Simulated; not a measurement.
## K$_{2}$Se: levels along high-symmetry lines

```
Se K
1.0
     0.00000    3.86988    3.86988
     3.86988    0.00000    3.86988
     3.86988    3.86988    0.00000
Se K
1 2
Cartesian
  0.0000 0.0000 0.0000
  1.9349 1.9349 1.9349
  5.8048 5.8048 5.8048
```

Atom numbers follow the list: Se1, K2, K3.

The structure comes from a relaxation in the same program, started in the fluorite type, and has space group Fm-3m. Whether it is a known phase or the ground state wasn't checked.

The calculation used DFT, PBE, all-electron LAPW, scalar-relativistic.

Settings: a Γ-centred 9×9×9 k mesh, Fermi–Dirac smearing of 0.03 eV, basis error target 1 meV/atom, no spin polarisation.

Points in fractions of the reciprocal vectors of this cell: Γ (0, 0, 0), X (0.5, 0, 0.5), U (0.625, 0.25, 0.625), K (0.375, 0.375, 0.75), L (0.5, 0.5, 0.5), W (0.5, 0.25, 0.75). The path joins them by straight lines in the order Γ–X–U–K–Γ–L–W–X; legs that retrace an earlier one aren't tabulated. Energies are in eV from the top of the valence band.

(1) List the levels at U between -8 and 5 eV.

(2) List the levels at K between -8 and 5 eV.

(3) List the levels at X between -8 and 5 eV.

(4) What is the band gap?

Results:

(1) -0.55, -0.22, 0.00, 3.62.

(2) -0.55, -0.22, 0.00, 3.62.

(3) -0.73, 0.00 (×2), 3.37, 4.91.

(4) 2.10 eV, indirect from X (0.5, 0, 0.5) to Γ.

Cost: the run behind this (3 atoms in its input) took 13 s on one thread (processor not recorded). The program was a development build.
